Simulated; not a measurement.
A relaxation computed with an electronic-structure code, from input to last step.

```yaml
crystal:
  lattice:
    - [4.5033889199, 0.0, 0.0]
    - [-2.2516944599, 3.9000492078, 0.0]
    - [0.0, 0.0, 3.2294877191]
  atoms:
    - { symbol: Zr, position: [0.3333333333, 0.6666666667, 0.4783] }
    - { symbol: Zr, position: [0.6666666667, 0.3333333333, 0.5217] }
    - { symbol: Cl, position: [0.0, 0.0, 0.0] }
basis:
  ecutwfc: 420
kpoints:
  mp_grid: { grid: [6, 6, 6] }
hamiltonian:
  xc: pbe
scf:
  occupations: { method: gaussian, width: 0.1 }
  lower_state_search: "off"
output:
  forces: true
  stress: true
  eigenvalues: true
relax:
  adjacent_minimum: "off"
  f_tol: 0.04
  max_steps: 70
  cell: { stress_tol: 0.4 }
```

```bash
dft run input.yaml --threads 1 --pin off --max-ram 2560MiB --backend cpu --events-out ev --progress --plain --runs-dir out
```

The calculation used DFT PBE, scalar-relativistic, plane waves, PAW.

Of 10 frames 10 are shown, positions in Å and forces in eV/Å; the SCF threshold varies from step to step. Steps run on the plane waves of an earlier cell, with a Pulay correction in the pressure. The basis is chosen afresh for the last frame, the zero of the energies, and at times for earlier ones too; energy and pressure step there, also at an unchanged geometry.

```xyz
3
Lattice="4.5034 0.0000 0.0000 -2.2517 3.9000 0.0000 0.0000 0.0000 3.2295" Properties=species:S:1:pos:R:3:forces:R:3 pbc="T T T" step=1 free_energy_over_end_meV_per_atom=834.15 pressure_GPa=9.84
Zr    0.0000    2.6000    1.5447    0.0000    0.0000   -0.2617
Zr    2.2517    1.3000    1.6848    0.0000    0.0000    0.2617
Cl    0.0000    0.0000    0.0000    0.0000    0.0000    0.0000
3
Lattice="4.7227 0.0000 0.0000 -2.3613 4.0900 0.0000 0.0000 0.0000 3.1197" Properties=species:S:1:pos:R:3:forces:R:3 pbc="T T T" step=2 free_energy_over_end_meV_per_atom=647.14 pressure_GPa=5.47
Zr    0.0000    2.7266    1.4664    0.0000    0.0000   -0.1975
Zr    2.3613    1.3633    1.6532    0.0000    0.0000    0.1975
Cl    0.0000    0.0000    0.0000    0.0000    0.0000    0.0000
3
Lattice="4.9394 0.0000 0.0000 -2.4697 4.2777 0.0000 0.0000 0.0000 3.0361" Properties=species:S:1:pos:R:3:forces:R:3 pbc="T T T" step=3 free_energy_over_end_meV_per_atom=553.37 pressure_GPa=2.56
Zr    0.0000    2.8518    1.3697    0.0000    0.0000   -0.3342
Zr    2.4697    1.4259    1.6663    0.0000    0.0000    0.3342
Cl    0.0000    0.0000    0.0000    0.0000    0.0000    0.0000
3
Lattice="5.0438 0.0000 0.0000 -2.5219 4.3681 0.0000 0.0000 0.0000 3.0078" Properties=species:S:1:pos:R:3:forces:R:3 pbc="T T T" step=4 free_energy_over_end_meV_per_atom=444.35 pressure_GPa=0.66
Zr    0.0000    2.9120    1.1707    0.0000    0.0000   -1.1532
Zr    2.5219    1.4560    1.8371    0.0000    0.0000    1.1532
Cl    0.0000    0.0000    0.0000    0.0000    0.0000    0.0000
3
Lattice="5.0925 0.0000 0.0000 -2.5462 4.4102 0.0000 0.0000 0.0000 2.9983" Properties=species:S:1:pos:R:3:forces:R:3 pbc="T T T" step=5 free_energy_over_end_meV_per_atom=277.44 pressure_GPa=-1.09
Zr    0.0000    2.9401    0.9867    0.0000    0.0000   -1.5660
Zr    2.5462    1.4701    2.0116    0.0000    0.0000    1.5660
Cl    0.0000    0.0000    0.0000    0.0000    0.0000    0.0000
3
Lattice="5.0811 0.0000 0.0000 -2.5406 4.4004 0.0000 0.0000 0.0000 3.0024" Properties=species:S:1:pos:R:3:forces:R:3 pbc="T T T" step=6 free_energy_over_end_meV_per_atom=95.69 pressure_GPa=-2.12
Zr    0.0000    2.9336    0.8068    0.0000    0.0000   -1.1506
Zr    2.5406    1.4668    2.1956    0.0000    0.0000    1.1506
Cl    0.0000    0.0000    0.0000    0.0000    0.0000    0.0000
3
Lattice="4.9892 0.0000 0.0000 -2.4946 4.3208 0.0000 0.0000 0.0000 3.0221" Properties=species:S:1:pos:R:3:forces:R:3 pbc="T T T" step=7 free_energy_over_end_meV_per_atom=6.98 pressure_GPa=-0.61
Zr    0.0000    2.8805    0.6262    0.0000    0.0000    0.0523
Zr    2.4946    1.4403    2.3959    0.0000    0.0000   -0.0523
Cl    0.0000    0.0000    0.0000    0.0000    0.0000    0.0000
3
Lattice="4.9070 0.0000 0.0000 -2.4535 4.2496 0.0000 0.0000 0.0000 3.0717" Properties=species:S:1:pos:R:3:forces:R:3 pbc="T T T" step=8 free_energy_over_end_meV_per_atom=2.32 pressure_GPa=0.50
Zr    0.0000    2.8330    0.6644    0.0000    0.0000   -0.1893
Zr    2.4535    1.4165    2.4074    0.0000    0.0000    0.1893
Cl    0.0000    0.0000    0.0000    0.0000    0.0000    0.0000
3
Lattice="4.9154 0.0000 0.0000 -2.4577 4.2569 0.0000 0.0000 0.0000 3.0831" Properties=species:S:1:pos:R:3:forces:R:3 pbc="T T T" step=9 free_energy_over_end_meV_per_atom=0.57 pressure_GPa=-0.01
Zr    0.0000    2.8379    0.6375    0.0000    0.0000    0.0302
Zr    2.4577    1.4190    2.4456    0.0000    0.0000   -0.0302
Cl    0.0000    0.0000    0.0000    0.0000    0.0000    0.0000
3
Lattice="4.9154 0.0000 0.0000 -2.4577 4.2569 0.0000 0.0000 0.0000 3.0831" Properties=species:S:1:pos:R:3:forces:R:3 pbc="T T T" step=10 free_energy_over_end_meV_per_atom=0.00 pressure_GPa=0.01
Zr    0.0000    2.8379    0.6375    0.0000    0.0000    0.0297
Zr    2.4577    1.4190    2.4456    0.0000    0.0000   -0.0297
Cl    0.0000    0.0000    0.0000    0.0000    0.0000    0.0000
```

The start puts this composition into another compound's structure type, which needn't suit it. At the end the space group is P-3m1 (tolerance 0.05 Å).

It took 9.5 s on 1 thread of AMD EPYC 9R45 96-Core Processor (Zen 5), on a shared host, peak memory 0.43 GiB.

The k mesh is coarse. Spin polarisation was left out, and a magnetic state may lie lower.